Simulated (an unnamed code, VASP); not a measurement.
## Ga12Sb5As7 (generalised stacking fault on (111) (shuffle set) of a GaAs-GaSb solid solution): VASP beside the unnamed code

Wanted: the spread between two codes on one cell, functional and k mesh. The cell is taken from a series of runs on this material, whose earlier steps may have relaxed, scaled, displaced or heated it; both programs get it as it stands.

Main program and level: unnamed code; plane waves, with VASP 6.6.1 beside it; PBE.

**1. Set-up**

The cell holds 48 atoms: 24 Ga, 10 Sb and 14 As. Its edges and angles: a = 8.267 Å, b = 7.159 Å, c = 20.392 Å, α = 90.0°, β = 83.2°, γ = 90.0°. As first built, before any earlier steps moved the atoms or strained the cell (in the runner's words): zinc-blende GaAs (a = 5.8453 A), cell with z along [111], 2 x 1 x 2 periods; the third cell vector is tilted by 0.583 of 1/2[1-10] and lengthened by 0 A, so the cell holds one fault (shuffle set); displaced by a Gaussian of 0.01 A; 10 of 24 As sites given to Sb at random (lattice constant by Vegard's rule between GaAs and GaSb). The structure's axis is c.

**2. The unnamed code: single point, PBE**

The unnamed code runs on its default PAW (the set named soft_2) files.

A single point takes one fixed geometry, so differences don't come from the geometry; what else differs is listed under the comparison.

input.yaml

```yaml
crystal:
  lattice:
    - [8.2665, 0.0, 0.0]
    - [0.0, 7.159, 0.0]
    - [2.41109, 0.0, 20.24871]
  atoms:
    - { symbol: Ga, position: [0.47824, 0.49949, 0.93768] }
    - { symbol: Sb, position: [0.73108, 0.4992, 0.06321] }
    - { symbol: Ga, position: [0.7196, 0.83, 0.10396] }
    - { symbol: As, position: [0.6818, 0.83388, 0.2295] }
    - { symbol: Ga, position: [0.97749, 0.49954, 0.93758] }
    - { symbol: As, position: [0.23272, 0.4992, 0.06177] }
    - { symbol: Ga, position: [0.21981, 0.82928, 0.10454] }
    - { symbol: As, position: [0.18324, 0.834, 0.22878] }
    - { symbol: Ga, position: [0.22619, 0.99956, 0.93837] }
    - { symbol: As, position: [0.48218, 0.99925, 0.06255] }
    - { symbol: Ga, position: [0.47084, 0.33332, 0.10376] }
    - { symbol: As, position: [0.43405, 0.3356, 0.22934] }
    - { symbol: Ga, position: [0.41982, 0.66593, 0.2709] }
    - { symbol: As, position: [0.3841, 0.66478, 0.39516] }
    - { symbol: Ga, position: [0.67292, 0.16793, 0.27045] }
    - { symbol: Sb, position: [0.63573, 0.16633, 0.39564] }
    - { symbol: Ga, position: [0.62008, 0.49978, 0.43723] }
    - { symbol: Sb, position: [0.58731, 0.49925, 0.56253] }
    - { symbol: Ga, position: [0.57707, 0.83457, 0.6035] }
    - { symbol: Sb, position: [0.53681, 0.83417, 0.7283] }
    - { symbol: Ga, position: [0.72853, 0.99944, 0.93813] }
    - { symbol: Sb, position: [0.98168, 0.00078, 0.06254] }
    - { symbol: Ga, position: [0.96807, 0.33452, 0.10452] }
    - { symbol: As, position: [0.93315, 0.33382, 0.22945] }
    - { symbol: Ga, position: [0.92289, 0.6683, 0.26992] }
    - { symbol: Sb, position: [0.8844, 0.66748, 0.3962] }
    - { symbol: Ga, position: [0.16805, 0.16454, 0.27121] }
    - { symbol: As, position: [0.13655, 0.16734, 0.3957] }
    - { symbol: Ga, position: [0.12265, 0.5001, 0.43672] }
    - { symbol: As, position: [0.08651, 0.50078, 0.56304] }
    - { symbol: Ga, position: [0.0748, 0.8358, 0.60407] }
    - { symbol: As, position: [0.03759, 0.83168, 0.72965] }
    - { symbol: Ga, position: [0.37297, 0.99942, 0.43695] }
    - { symbol: As, position: [0.33536, 0.00019, 0.56227] }
    - { symbol: Ga, position: [0.32358, 0.33277, 0.604] }
    - { symbol: As, position: [0.2876, 0.33311, 0.72967] }
    - { symbol: Ga, position: [0.27338, 0.66692, 0.77153] }
    - { symbol: Sb, position: [0.239, 0.66746, 0.89552] }
    - { symbol: Ga, position: [0.52609, 0.16802, 0.77052] }
    - { symbol: Sb, position: [0.48783, 0.16664, 0.89623] }
    - { symbol: Ga, position: [0.87159, 0.99782, 0.43705] }
    - { symbol: Sb, position: [0.83525, 0.0022, 0.56253] }
    - { symbol: Ga, position: [0.82586, 0.33333, 0.60397] }
    - { symbol: As, position: [0.7863, 0.33141, 0.72925] }
    - { symbol: Ga, position: [0.77722, 0.66722, 0.77169] }
    - { symbol: As, position: [0.7363, 0.66543, 0.89609] }
    - { symbol: Ga, position: [0.02488, 0.16662, 0.77061] }
    - { symbol: Sb, position: [0.9905, 0.16416, 0.8957] }
kpoints:
  mp_grid: { grid: [2, 2, 1] }
hamiltonian:
  xc: pbe
scf:
  occupations: { method: fermi_dirac, width: 0.05 }
output:
  forces: true
  stress: true
  populations: true
  dos:
    method: { smearing: { sigma: 0.1 } }
    de: 0.1
    projected: { site_lists: { As: [As], Ga: [Ga], Sb: [Sb] } }
  eigenvalues: true
  write_density: true
  write_potential: true
  volumetric_format: npy
```

Command:

```console
dft run input.yaml --threads 8 --pin off --max-ram 15872MiB --backend cpu --events-out ev --progress --plain --runs-dir out
```

Numbers of over 12 decimals in the logs are rounded to 6 here.

The log of the run:

```text
Engine: dft, aarch64-unknown-linux-gnu
Pseudopotentials: kind: paw
Pseudopotential: Ga, paw, valence charge 13, recommended cutoff 420 eV (normal), Ga.paw
Pseudopotential: Sb, paw, valence charge 15, recommended cutoff 420 eV (normal), Sb.paw
Pseudopotential: As, paw, valence charge 15, recommended cutoff 420 eV (normal), As.paw
Functional definition: PBE
  parameter kappa = 0.804
  parameter beta = 0.066725
  exchange = pbe_x(kappa = kappa, mu = beta*pi^2/3)
  correlation = pbe_c(beta = beta)
Crystal: 48 atoms, lattice volume = 1198.316 Å³
Basis set: ecut = 420 eV, 23381 PW (Γ), exchange–correlation on 120×96×288 points (8 copies of the dense FFT grid, shifted against one another)
Bands: 404, of which v1, the nominal top of the filled ones, is band 336 counted from 1 (335 counted from 0)
Symmetry: 1 space group operations
Space group: P1 (ITA 1), of the structure as read, at distance tolerance 1.1e-4 Å
k-points: 4
Non-local potential: Ga, projectors of the file, l = 0: 2, l = 1: 2, l = 2: 3, l = 3: 1
Non-local potential: Sb, projectors of the file, l = 0: 2, l = 1: 2, l = 2: 2, l = 3: 2
Non-local potential: As, projectors of the file, l = 0: 2, l = 1: 2, l = 2: 3, l = 3: 1
PAW form: soft (Blöchl's): semilocal exchange-correlation on the pseudo side does not see the compensation charge
PAW one-centre angular grid: Ga, 590 points (default); XC on 64 Gauss nodes
PAW one-centre angular grid: Sb, 590 points (default); XC on 64 Gauss nodes
PAW one-centre angular grid: As, 590 points (default); XC on 64 Gauss nodes
Initial density: superposition of atomic densities (neutral atoms: chi_scale 0, normalization atom), corrected by the library's trained network
Initial wavefunctions: pseudopotential atomic-orbital guess
Functional: x = pbe(κ = 0.804, μ = 0.219515), c = pbe(β = 0.066725)
SCF iter   1: F=—  HF=-223628.483415 eV  |F-HF|=—  |Δ(HF+E_count)|=         —  Δρ=2.02e-3  dr2=8.58e-2  ethr=1.77e-3  ⟨swp⟩=6.0  Hψ=5873  notcnv=0  defer=25
preconditioner: auto → LDOS  [metal: Δε(μ)=0.057 eV  Ē_g=14.072 eV  σ=0.050 eV  W_gap=0.27  n_scr=312 (ndim 8)  ℏωp=22.3 eV  f_vac=0.078  D(μ)=9.46/eV (n_scr^D=36)  β→1.0]
SCF iter   2: F=—  HF=-223628.446092 eV  |F-HF|=—  |Δ(HF+E_count)|=   3.73e-2  Δρ=1.34e-3  dr2=3.30e-2  ethr=1.28e-5  ⟨swp⟩=2.0  Hψ=2979  notcnv=0  defer=217
SCF iter   3: F=—  HF=-223628.435852 eV  |F-HF|=—  |Δ(HF+E_count)|=   1.02e-2  Δρ=4.68e-4  dr2=4.02e-3  ethr=4.90e-6  ⟨swp⟩=2.0  Hψ=2471  notcnv=0  defer=217
SCF iter   4: F=—  HF=-223628.433876 eV  |F-HF|=—  |Δ(HF+E_count)|=   1.98e-3  Δρ=9.56e-5  dr2=1.93e-4  ethr=5.99e-7  ⟨swp⟩=2.0  Hψ=2665  notcnv=0  defer=217
SCF iter   5: F=—  HF=-223628.433880 eV  |F-HF|=—  |Δ(HF+E_count)|=   4.11e-6  Δρ=3.13e-5  dr2=2.32e-5  ethr=2.87e-8  ⟨swp⟩=2.2  Hψ=2466  notcnv=0  defer=217
SCF iter   6: F=—  HF=-223628.434086 eV  |F-HF|=—  |Δ(HF+E_count)|=   2.05e-4  Δρ=1.16e-5  dr2=2.68e-6  ethr=3.45e-9  ⟨swp⟩=2.0  Hψ=2469  notcnv=0  defer=217
SCF iter   7: F=—  HF=-223628.434086 eV  |F-HF|=—  |Δ(HF+E_count)|=   3.56e-7  Δρ=4.44e-6  dr2=4.31e-7  ethr=3.99e-10  ⟨swp⟩=2.0  Hψ=2668  notcnv=0  defer=217
SCF iter   8: F=-223628.434086 eV  HF=-223628.434086 eV  |F-HF|=3.07e-8  |Δ(HF+E_count)|=   7.01e-8  Δρ=1.96e-6  dr2=7.56e-8  ethr=1.49e-11  ⟨swp⟩=14.8  Hψ=12774  notcnv=0
SCF 1 converged in 8 iterations: F = -223628.434086 eV  dr2 = 7.56e-8
  greatest PAW one-centre occupation: 0.999 electrons in one spin orbital (limit 2), on the As atom at site 45 (counted from 0), in its partial waves of l = 2
SCF converged after 8 iterations
Free energy (F): -223628.434086 eV
Harris-Foulkes:  -223628.434086 eV  (|F-HF|=3.07e-8)
Internal energy: -223628.355795 eV  (E = F + TS)
E sigma→0 (E₀):  -223628.394941 eV
Entropy (-TS):   -0.078291 eV (-1.631 meV/atom)
Fermi energy:    8.059540 eV
--- Per-component energies (eV) ---
  E_band       = -6971.138926
  E_kinetic    = 6302.422229
  E_local      = -93725.510700  (includes V_loc(G=0)·N_el)
  E_nonlocal   = 4431.047384
  E_hartree    = 45530.849107
  E_xc         = -4151.325943
  E_vxc        = -3463.527396  (∫ρ·V_xc dr)
  E_paw        = -119184.374317  (= ΣΔE_a)
  E_vpaw       = -11577.255932  (= ΣTr[D̂ρ^β])
  E_aug_tail   = -0.002613  (compensation charges beyond the density's cutoff)
  E_ewald      = -62831.460942
  E_smearing   = -0.078291  (= −TS)
  E_closure    = 0.000000  (closes the sum)
  Σ components = -223628.434086   (vs F -223628.434086, Δ=0.00e0)
--- Forces (eV/Å), atoms counted from 1 ---
  atom   1  Ga     0.30752587     0.49757107     0.79891898
  atom   2  Sb     0.58553671     0.01780135    -1.42310715
  atom   3  Ga    -1.12365747     0.71870481     0.95447038
  atom   4  As     0.16474107     0.02514713     0.03728656
  atom   5  Ga    -1.45589746     0.37422940     0.77568873
  atom   6  As     0.57664866    -0.05978511    -0.20395638
[...]
k-point 3: bands = [... 332 lower, 7.3485, 7.3819, 7.6703, 7.7180, 8.8640, 8.9554, 9.0451, 9.1197, ... 64 higher]
--- Löwdin populations: 48 sites ---
  site symbol       q [e]
     0     Ga     13.1108
     1     Sb     14.6868
     2     Ga     13.1350
     3     As     15.0175
     4     Ga     13.1439
     5     As     15.1038
     6     Ga     13.0343
     7     As     15.0118
     8     Ga     13.2456
     9     As     15.0975
    10     Ga     13.0436
    11     As     15.0194
    12     Ga     12.9503
    13     As     15.0170
    14     Ga     13.0430
    15     Sb     14.6022
    16     Ga     13.2343
    17     Sb     14.6086
    18     Ga     13.2384
    19     Sb     14.6070
    20     Ga     13.1223
    21     Sb     14.7119
    22     Ga     13.1307
    23     As     15.0119
[...]
40     Ga     13.2401
    41     Sb     14.5988
    42     Ga     13.1428
    43     As     15.0161
    44     Ga     13.0657
    45     As     14.9978
    46     Ga     13.0664
    47     Sb     14.5765
  spilling = 0.001584 (of n_electrons = 672.000000)
```

The job ended after 64 s (8 threads of Arm Neoverse V1, shared host; peak memory 8 GiB).

**3. VASP: single point, PBE**

The same cell, functional, mesh and smearing now go to VASP, with its own data sets.

Lines of VASP's logs that name or quote its potential files are left out.

INCAR

```
SYSTEM = Ga12Sb5As7
PREC = Accurate
ENCUT = 500
EDIFF = 1E-06
NELM = 120
ISMEAR = -1
SIGMA = 0.05
LREAL = Auto
ALGO = Normal
GGA = PE
NBANDS = 256
LORBIT = 11
LWAVE = .FALSE.
LCHARG = .FALSE.
ISIF = 2
LASPH = .TRUE.
GGA_COMPAT = .FALSE.
KPAR = 4
```

POSCAR

```
Ga12Sb5As7
1.0
    8.2665000000      0.0000000000      0.0000000000
    0.0000000000      7.1590000000      0.0000000000
    2.4110900000      0.0000000000     20.2487100000
Ga Sb As
24 10 14
Direct
    0.4782400000      0.4994900000      0.9376800000
    0.7196000000      0.8300000000      0.1039600000
    0.9774900000      0.4995400000      0.9375800000
    0.2198100000      0.8292800000      0.1045400000
    0.2261900000      0.9995600000      0.9383700000
    0.4708400000      0.3333200000      0.1037600000
    0.4198200000      0.6659300000      0.2709000000
    0.6729200000      0.1679300000      0.2704500000
    0.6200800000      0.4997800000      0.4372300000
    0.5770700000      0.8345700000      0.6035000000
    0.7285300000      0.9994400000      0.9381300000
    0.9680700000      0.3345200000      0.1045200000
    0.9228900000      0.6683000000      0.2699200000
    0.1680500000      0.1645400000      0.2712100000
    0.1226500000      0.5001000000      0.4367200000
    0.0748000000      0.8358000000      0.6040700000
    0.3729700000      0.9994200000      0.4369500000
    0.3235800000      0.3327700000      0.6040000000
    0.2733800000      0.6669200000      0.7715300000
    0.5260900000      0.1680200000      0.7705200000
    0.8715900000      0.9978200000      0.4370500000
    0.8258600000      0.3333300000      0.6039700000
    0.7772200000      0.6672200000      0.7716900000
    0.0248800000      0.1666200000      0.7706100000
    0.7310800000      0.4992000000      0.0632100000
    0.6357300000      0.1663300000      0.3956400000
    0.5873100000      0.4992500000      0.5625300000
    0.5368100000      0.8341700000      0.7283000000
    0.9816800000      0.0007800000      0.0625400000
    0.8844000000      0.6674800000      0.3962000000
    0.2390000000      0.6674600000      0.8955200000
    0.4878300000      0.1666400000      0.8962300000
    0.8352500000      0.0022000000      0.5625300000
    0.9905000000      0.1641600000      0.8957000000
    0.6818000000      0.8338800000      0.2295000000
    0.2327200000      0.4992000000      0.0617700000
    0.1832400000      0.8340000000      0.2287800000
    0.4821800000      0.9992500000      0.0625500000
    0.4340500000      0.3356000000      0.2293400000
    0.3841000000      0.6647800000      0.3951600000
    0.9331500000      0.3338200000      0.2294500000
    0.1365500000      0.1673400000      0.3957000000
    0.0865100000      0.5007800000      0.5630400000
    0.0375900000      0.8316800000      0.7296500000
    0.3353600000      0.0001900000      0.5622700000
    0.2876000000      0.3331100000      0.7296700000
    0.7863000000      0.3314100000      0.7292500000
    0.7363000000      0.6654300000      0.8960900000
```

KPOINTS

```
Automatic mesh
0
Gamma
2 2 1
0 0 0
```

The projector-augmented-wave data sets are Ga_d, Sb and As (PBE family, release 64).

Command:

```console
mpirun -np 8 vasp_std
```

The log of the run:

```text
[banner, memory and clock lines left out]
running    8 mpi-ranks, on    1 nodes
[...]
|                                                                             |
|           W    W    AA    RRRRR   N    N  II  N    N   GGGG   !!!           |
|           W    W   A  A   R    R  NN   N  II  NN   N  G    G  !!!           |
|           W    W  A    A  R    R  N N  N  II  N N  N  G       !!!           |
|           W WW W  AAAAAA  RRRRR   N  N N  II  N  N N  G  GGG   !            |
|           WW  WW  A    A  R   R   N   NN  II  N   NN  G    G                |
|           W    W  A    A  R    R  N    N  II  N    N   GGGG   !!!           |
|                                                                             |
|     For optimal performance we recommend to set                             |
|       NCORE = 2 up to number-of-cores-per-socket                            |
|     NCORE specifies how many cores store one orbital (NPAR=cpu/NCORE).      |
|     This setting can greatly improve the performance of VASP for DFT.       |
|     The default, NCORE=1 might be grossly inefficient on modern             |
|     multi-core architectures or massively parallel machines. Do your        |
|     Unfortunately you need to use the default for GW and RPA                |
|     calculations (for HF NCORE is supported but not extensively tested      |
|     yet).                                                                   |
|                                                                             |

 LDA part: xc-table for (Slater+PW92), standard interpolation
 POSCAR, INCAR and KPOINTS ok, starting setup
[...]
entering main loop
       N       E                     dE             d eps       ncg     rms          rms(c)
DAV:   1     0.507026107724E+04    0.50703E+04   -0.16689E+05  2056   0.224E+03
DAV:   2     0.104874704840E+04   -0.40215E+04   -0.39049E+04  2088   0.639E+02
DAV:   3    -0.479474937346E+02   -0.10967E+04   -0.10207E+04  2456   0.222E+02
DAV:   4    -0.175342033597E+03   -0.12739E+03   -0.12300E+03  2464   0.698E+01
[...]
DAV:  16    -0.181584494884E+03   -0.45629E-05   -0.43383E-05  2456   0.491E-02    0.629E-03
DAV:  17    -0.181584499296E+03   -0.44113E-05   -0.18851E-05  2592   0.250E-02    0.322E-03
DAV:  18    -0.181584500224E+03   -0.92859E-06   -0.44795E-06  1840   0.119E-02
   1 F= -.18158450E+03 E0= -.18154539E+03  d E =-.782187E-01
```

From OUTCAR (step 3):

```text
  Total       27.6983726     26.1528437     25.9652612     -0.6146642     -4.5097346      8.2997553
  in kB       37.0333877     34.9669786     34.7161763     -0.8218207     -6.0296232     11.0969717
  external PRESSURE =      35.5721809 kB  Pullay stress =       0.0000000 kB

 POSITION                                       TOTAL-FORCE (eV/Angst)
 -----------------------------------------------------------------------------------
      6.21420      3.57585     18.98681         0.309381      0.502301      0.814466
      6.19923      5.94197      2.10506        -1.127962      0.722498      0.954892
     10.34101      3.57621     18.98479        -1.457085      0.375952      0.793363
      2.06911      5.93682      2.11680         0.851973     -0.585000      0.436341
      4.13229      7.15585     19.00078        -0.292019     -0.107140      1.186186
      4.14237      2.38624      2.10101        -1.308622     -0.860931      0.660366
      4.12361      4.76739      5.48538        -0.029364      0.027671     -0.098246
      6.21477      1.20221      5.47626        -0.176204     -0.045837     -1.224087
      6.18009      3.57793      8.85334        -0.864234      0.560254     -0.415693
      6.22544      5.97469     12.22010        -1.275800      0.378037     -0.406776
      8.28431      7.15499     18.99592        -0.695828     -1.212080      0.768708
      8.25456      2.39483      2.11640         1.088521      0.323929      0.955587
      8.27987      4.78436      5.46553        -0.150437     -0.041681     -1.018255
      2.04310      1.17794      5.49165         0.176254      0.113357     -0.116384
[...]
-----------------------------------------------------------------------------------
    total drift:                               -0.032571     -0.023540     -0.040461

  FREE ENERGIE OF THE ION-ELECTRON SYSTEM (eV)
  ---------------------------------------------------
  free  energy   TOTEN  =      -181.5845002241 eV

  energy  without entropy=     -181.5062815741  energy(sigma->0) =     -181.54539090

[... 3 further parts left out ...]
[key lines of the parts left out:]
E-fermi :   4.4588
```

The run ends at a pressure of 3.56 GPa, with forces up to 1.7 eV/Å.

**4. Comparison**

Known differences besides the potentials themselves: the data sets hold 672 valence electrons in the unnamed code (on its default PAW (the set named soft_2) files) and 432 in VASP; the cutoff is 420 eV in the unnamed code and 500 eV in VASP (PREC = Accurate, projectors in real space). Total energies have different zeros and are not compared.

Compared:

| quantity | unnamed code | VASP | difference |
| --- | --- | --- | --- |
| pressure (GPa) | 3.44 | 3.56 | -0.12 |

Forces on 9 of the 48 atoms, those with the largest forces and the largest differences (eV/Å; atoms numbered as in POSCAR):

| atom | unnamed code x, y, z | VASP x, y, z |
| --- | --- | --- |
| Ga1 | 0.308, 0.498, 0.799 | 0.309, 0.502, 0.814 |
| Ga2 | -1.124, 0.719, 0.954 | -1.128, 0.722, 0.955 |
| Ga3 | -1.456, 0.374, 0.776 | -1.457, 0.376, 0.793 |
| Ga5 | -0.293, -0.108, 1.169 | -0.292, -0.107, 1.186 |
| Ga6 | -1.302, -0.859, 0.660 | -1.309, -0.861, 0.660 |
| Ga11 | -0.694, -1.212, 0.754 | -0.696, -1.212, 0.769 |
| Ga12 | 1.082, 0.320, 0.955 | 1.089, 0.324, 0.956 |
| Ga19 | -0.884, -0.477, -1.138 | -0.884, -0.479, -1.139 |
| Sb25 | 0.586, 0.018, -1.423 | 0.586, 0.013, -1.430 |

The forces differ by 4.3 meV/Å r.m.s., which is 0.8 % of the r.m.s. force of 0.560 eV/Å (both taken over all components).

**5. Outcome**

| Item | Value |
| --- | --- |
| r.m.s. force difference (single point, PBE) | 0.77 % of the r.m.s. force |

What this shows: The r.m.s. force difference is 0.77 % of the r.m.s. force (single point, PBE), within the 3 % picked in this series as the mark of a large difference. The data sets hold unlike numbers of valence electrons (672 in the unnamed code and 432 in VASP), so part of the differences may come from the potentials. Such differences can come from data sets, numerical settings and the points named under the comparisons, not from the functional's error against experiment.

[Lines on the potential files, build, host, timing and source positions are cut from VASP's logs without a mark.]

[Logs are printed without paths, hosts, clocks, repeated set-up lines and the standing remarks that a program may print on its own settings, such as how far it seeks lower states.]

[Hosts, paths, dates, database ids (printed as entryN), source tags and the programs' standing remarks are cut or masked in the printed files.]

[VASP runs that did not converge can be left out without a line of their own.]
